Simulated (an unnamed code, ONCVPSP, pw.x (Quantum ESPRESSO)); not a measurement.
Equation-of-state test of one ONCV potential (tungsten (W))

* Element: tungsten
* Generator: ONCVPSP 4.0.1.1 (patched build)
* Type: optimised norm-conserving Vanderbilt (ONCV)
* Functional: PBE
* Relativity: scalar-relativistic
* Frozen core: [Kr] 4d10 4f14
* Valence charge: 14
* Reference configuration: 5s2 5p6 5d4 6s2
* Partial waves: 5s+6s: rc 1.80 bohr, ncon 4, nbas 7, qcut 5.1 1/bohr, 2 projectors; 5p: rc 2.00 bohr, ncon 4, nbas 8, qcut 7.2 1/bohr, 1 projector; 5d: rc 1.65 bohr, ncon 4, nbas 8, qcut 5.8 1/bohr, 2 projectors, debl 3.2 Ha; f scattering state at 0.41 Ha: rc 1.90 bohr, ncon 3, nbas 7, qcut 6 1/bohr, 2 projectors, debl 0.2 Ha
* Local potential: polynomial inside 1.10 bohr (lpopt 5, dvloc0 -1 Ha)
* Core correction: none

Atomic tests: cutoffs needed: 14 Ha and 34 Ha (the cutoffs (Ha) at which the residual kinetic energy of the hardest occupied pseudo-wave falls to 1 and 0.1 mHa per electron); ghost test: ghosts flagged at negative energy: f at -8.9 eV; GHOST(+) flagged for s at 38.6 eV; a true bound ghost makes a file unfit for plane-wave use; largest excitation error: +378 meV (all-electron minus pseudo) for 5s2 5p6 5d4 6s0 6p2, out of 4 test configurations.

Crystal test: bcc W in pw.x 7.5, no spin, 14³ k-points, Fermi–Dirac smearing 0.01 Ry, cutoffs 80/320 Ry. The reference is all-electron LAPW (unnamed code) with the same functional, mesh and smearing; V0 and B0 come from Birch–Murnaghan fits to the pressures at five volumes. Errors are pseudo minus all-electron; Δ is the rms difference of the E(V) curves that follow from these fits, minima aligned, over ±6 % about the mean V0. Mesh and smearing are coarse, so the numbers serve the comparison and aren't converged zero-temperature values; the lattice is a test structure that the element need not adopt.

| V (Å³/atom) | P all-electron (GPa) | P pseudo (GPa) |
| --- | --- | --- |
| 15.323 | 17.51 | 10.07 |
| 15.727 | 8.35 | 1.14 |
| 16.130 | 0.30 | -6.68 |
| 16.533 | -6.79 | -13.51 |
| 16.936 | -13.02 | -19.49 |

All-electron: a0 = 3.184 Å (V0 = 16.15 Å³/atom), B0 = 300.6 GPa.

Pseudopotential: mean pressure error (GPa): -6.96; a0 (Å): 3.160; a0 error (%): -0.76; B0 error (%): +6.7; Δ (meV/atom): 24.5. This is a poor potential for the solid. The generator flags a localised state at positive energy (s at 39 eV). Note: ghosts flagged at negative energy: f at -8.9 eV; GHOST(+) flagged for s at 38.6 eV. A true bound ghost makes a file unfit for plane-wave use.

At the middle volume, how do free energy and pressure move when the wave cutoff is lowered (ecutrho kept at four times it)?

| cutoff (Ry) | shift of F (meV/atom) | shift of P (GPa) |
| --- | --- | --- |
| 36 | +135.7 | +0.34 |
| 48 | +72.8 | -0.21 |
| 64 | +25.7 | -0.21 |

The run at the middle volume (104 k-points, 9 iterations) took about 32 s on one core of a shared host (Neoverse-V2, 32 threads, 247 GiB, load 8).
